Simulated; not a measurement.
The elements of this relaxed trial crystal are hidden behind letters.

```
lattice vectors (Å)
   2.8979    0.0000    0.0000
  -1.4490    2.5097    0.0000
   0.0000    0.0000    7.6161
fractional positions
X 0.0000 0.0000 0.0000
Z 0.3333 0.6667 0.6545
Z 0.6667 0.3333 0.3455
Q 0.6667 0.3333 0.8034
Q 0.0000 0.0000 0.5000
Q 0.3333 0.6667 0.1966
```

All numbers below come from an electronic-structure code, DFT PBE, scalar-relativistic, plane waves, PAW. Plane waves to 420 eV, a 12×12×6 mesh through Γ for the 6-atom cell and 0.10 eV Gaussian smearing; no spin polarisation.

| Property | Result |
| --- | --- |
| Space group | P-3m1 (No. 164) |
| Conventional cell | a = 2.898 Å, c = 7.616 Å |
| Volume per atom | 9.23 Å³ |
| Density | 8.30 g/cm³ |
| Formation energy | −1.06 eV/atom |
| Gap on the 12×12×6 mesh of the 6-atom cell | 0 eV (a metal) |

Energies are uncorrected and count from the elements' standard states at the same level.

Q: X is a d-block element of period 6, Z is a p-block element of period 3 and Q is a p-block element of period 2. Which elements are they?

A: X = Ta, Z = Al, Q = N, so the formula is TaAl2N3. Density times volume gives a mean mass of 8.30 × 9.23/1.6605 = 46.1 u per atom, and this set has 46.2 u. Around Ta lie 6 N at 2.25 Å, 6 Ta at 2.90 Å and 6 Al at 3.12 Å; around Al lie 6 N at 2.02–2.05 Å, 9 Al at 2.89–2.90 Å and 3 Ta at 3.12 Å; around N on a site of symmetry 3m lie 3 Al at 2.02 Å and 3 Ta at 2.25 Å; 1 more site not described. Other sets within the hints have nearly the same mass, so mass alone doesn't settle it; this one was computed.

These runs have no spin–orbit coupling, which can matter for Ta. A structure relaxed within its symmetry needn't be a true minimum.

Wall-clock times with 6 atoms in the input, where recorded: PBE single point (3 runs), 1.6 to 5.8 s each; PBE cell relaxation (2 runs), 17 to 37 s each. They ran on one thread of Arm Neoverse V2. Launch command: `dft run input.yaml --threads 1 --pin off --max-ram 2560MiB --backend cpu --events-out ev --progress --plain --runs-dir out`. Each time covers all that its run computed. The hosts were shared, and the program was a development build.
